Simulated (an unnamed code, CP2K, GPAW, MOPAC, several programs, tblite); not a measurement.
## BeBr₂ (3R-MoS2 type) from semi-empirical methods to plane-wave DFT

BeBr₂ in the 3R-MoS2-type structure, relaxed with r2SCAN+rVV10 in the unnamed code, was computed with several methods. Space group R3m (No. 160), trigonal; a = 3.430 Å, c = 19.328 Å in the conventional setting, 21.89 Å³ an atom. Be has 6 Br at 2.50 Å; Br has 3 Be at 2.50 Å. (Calculated; spin-unpolarised; the phase may be known or hypothetical.)

```xyz
3
Lattice="1.7152 0.9903 6.4425 -1.7152 0.9903 6.4425 0.0000 -1.9805 6.4425" Properties=species:S:1:pos:R:3 pbc="T T T"
Be    0.0000    0.0000    0.0000
Br    0.0000    0.0000    7.9729
Br    0.0000    0.0000    4.9122
```

Gaps and times are for a single point on this cell; volume and bulk modulus come from each method's own relaxation or energy curve at fixed shape, which is too stiff where a cell has free coordinates or axes. Times are rough, from shared hosts (Arm Neoverse V1), and each method has its own mesh and cell size. A double dagger marks a value from a curve with shape and coordinates held. A star marks a curve whose lowest point is an end point. PM6 (MOPAC), PM7 (MOPAC), GFN1-xTB (tblite), GFN2-xTB (tblite) treat a cluster of cells at its zone centre, which samples few k points: where these miss a band edge, the gap comes out too large for that reason alone. Gaps from k meshes are read at a limited set of points (mesh, symmetry points, PBE's band edges), so each method's own least gap may be somewhat smaller. xTB and the PM methods were fitted mostly to molecules, and can miss a solid's gap by electronvolts. Minimal bases can be far off for gaps. Curves at held shape can't give the bulk modulus of a layered or molecular crystal, so none is listed. GLLB-SC's gap includes the derivative discontinuity. d marks a direct gap, i an indirect one (no mark: not told apart), a dash a value that wasn't computed or didn't pass its checks.

| method | kind | gap (eV) | own volume (Å³/atom) | bulk modulus (GPa) | atoms computed | processor time |
| --- | --- | --- | --- | --- | --- | --- |
| light PBE (260 eV and a coarse mesh) | light plane-wave | 3.02 i | 22.71‡ | – | 3 | 1.2 s |
| PBE/single zeta (GPAW) | small basis | 1.58 i | – | – | 3 | – |
| GFN1-xTB (tblite) | tight binding | 2.73 | 23.89*‡ | – | 81 | – |
| PBE | semilocal | 3.02 i | – | – | 3 | 6.6 s |
| GFN2-xTB (tblite) | tight binding | 5.19 | 23.98*‡ | – | 81 | – |
| PM6 (MOPAC) | semi-empirical | 7.37 | – | – | 81 | – |
| PM7 (MOPAC) | semi-empirical | 8.61 | 19.64*‡ | – | 81 | – |
| PBE/SZV (CP2K) | small basis | 1.57 i | – | – | 3 | – |
| r2SCAN | semilocal | 3.51 i | – | – | 3 | 18 s |
| PBE/DZVP (CP2K) | small basis | 3.10 i | – | – | 3 | – |
| GLLB-SC (GPAW) | model potential | 5.16 | – | – | 3 | – |

Against r2SCAN (3.51 eV) and with closed or daggered gaps left aside, the nearest gap at the points sampled is that of PBE/DZVP (CP2K) (-0.41 eV) and the farthest that of PM7 (MOPAC) (+5.10 eV). r2SCAN is only a yardstick of convenience: semilocal gaps usually lie below measured ones, which GLLB-SC and hybrids aim to mend.

The runs are scalar-relativistic, without spin-orbit coupling.
